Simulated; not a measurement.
What a trial cell of Rb3Ag relaxes into

These are results of DFT PBE, scalar-relativistic, plane waves, PAW, not measurements. Cutoff 420 eV, Γ-centred k mesh, Gaussian smearing, no spin polarisation in the final step.

The start puts Rb3Ag on the anti-AlF3 structure type (R-3c, No. 167), with Ag in place of Al, Rb in place of F, at a guessed volume.

```
Rb Ag
1.0
     4.34098    2.50626    7.30536
    -4.34098    2.50626    7.30536
     0.00000   -5.01253    7.30536
Rb Ag
6 2
Cartesian
  -0.6294 -2.5063 9.1317
  2.4852 0.7080 9.1317
  -1.8558 1.7982 9.1317
  0.6294 2.5063 12.7844
  -2.4852 -0.7080 12.7844
  1.8558 -1.7982 12.7844
  0.0000 0.0000 10.9580
  0.0000 0.0000 0.0000
```

Cell and atoms relax at zero pressure; the relaxation can't lower the symmetry of the start.

Energies over the elements count from the elements' standard structures at the same level, with no empirical corrections.

Problem. What does it relax into?

Solution. It keeps R-3c (No. 167). The result has the AlF3 structure. Conventional cell: a = 8.772 Å, c = 25.232 Å. Rb has 2 Ag at 3.61 Å; Ag is coordinated by 6 Rb at 3.61 Å.

```
Rb Ag
1.0
     4.38594    2.53222    8.41082
    -4.38594    2.53222    8.41082
     0.00000   -5.06444    8.41082
Rb Ag
6 2
Direct
  0.58225 0.91775 0.25000
  0.25000 0.58225 0.91775
  0.91775 0.25000 0.58225
  0.41775 0.08225 0.75000
  0.75000 0.41775 0.08225
  0.08225 0.75000 0.41775
  0.00000 0.00000 0.00000
  0.50000 0.50000 0.50000
```

Problem. What are its volume, energy, density and gap?

Solution. The volume per atom is 70.06 Å³. The density is 2.16 g/cm³, the energy over the elements is 0.06 eV/atom and the gap on the 6×6×6 mesh is 0 eV (a metal).

The final run used a 6×6×6 mesh on its 8-atom cell and 0.10 eV smearing. The k mesh leaves about 4 meV/atom of noise in metals. A structure relaxed within its symmetry needn't be a true minimum. The steps took of the order of 9 core-minutes in all.